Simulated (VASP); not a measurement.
Ti2AlC:

```xyz
8
Lattice="3.0400 0.0000 0.0000 -1.5200 2.6327 0.0000 0.0000 0.0000 13.5900" Properties=species:S:1:pos:R:3 pbc="T T T"
Ti    0.0000    1.7551    1.1416
Ti    1.5200    0.8776   12.4484
Ti    1.5200    0.8776    7.9366
Ti    0.0000    1.7551    5.6534
Al    0.0000    1.7551   10.1925
Al    1.5200    0.8776    3.3975
C     0.0000    0.0000    0.0000
C     0.0000    0.0000    6.7950
```

The cell was built by a generator and needn't be a form met in nature.

| Property | Result |
| --- | --- |
| Program | VASP 6.6.1 |
| Task | relaxation of cell and atoms |
| Functional | PBE |
| Potentials or basis | VASP PAW PBE potentials, release 64 (Ti_sv, Al, C) |
| Cutoff | 600 eV |
| k mesh | 16 × 16 × 4 |
| Occupations | methfessel-paxton, width 0.2 eV |
| Spin | no spin polarisation |

At the start: pressure 4.3 GPa; volume 13.60 Å³/atom.

Question: How do energy, volume and symmetry change on relaxing?

Answer: Over 6 steps the energy falls by 4.9 meV/atom and the volume is 13.98 Å³/atom (+2.9 %); space group P6_3/mmc (No. 194, to 0.05 Å).

The path:
| step | energy change (eV) | largest force (eV/Å) | pressure (GPa) | volume (Å³) |
| --- | --- | --- | --- | --- |
| 1 | 0.0000 | 0.0930 | 4.30 | 108.77 |
| 2 | 0.0108 | 0.4880 | -4.29 | 114.61 |
| 3 | -0.0354 | 0.1897 | 0.07 | 111.45 |
| 4 | -0.0391 | 0.0371 | -0.01 | 111.80 |
| 5 | -0.0392 | 0.0050 | -0.02 | 111.88 |
| 6 | -0.0394 | 0.0004 | 0.01 | 111.87 |

Final structure:
```
CELL_PARAMETERS angstrom
3.06688 0.00000 0.00000
-1.53344 2.65600 0.00000
0.00000 0.00000 13.73351
ATOMIC_POSITIONS crystal
Ti 0.33333 0.66667 0.08341
Ti 0.66667 0.33333 0.91659
Ti 0.66667 0.33333 0.58341
Ti 0.33333 0.66667 0.41659
Al 0.33333 0.66667 0.75000
Al 0.66667 0.33333 0.25000
C 0.00000 0.00000 0.00000
C 0.00000 0.00000 0.50000
```

Run time: the PBE cell relaxation behind this (8 atoms in its input) took 5.8 min of wall time on 8 MPI ranks of AMD EPYC 7R13 (Zen 3). Launch command: `mpirun -np 8 vasp_std > vasp.out`. The host was shared, so the time is rough.
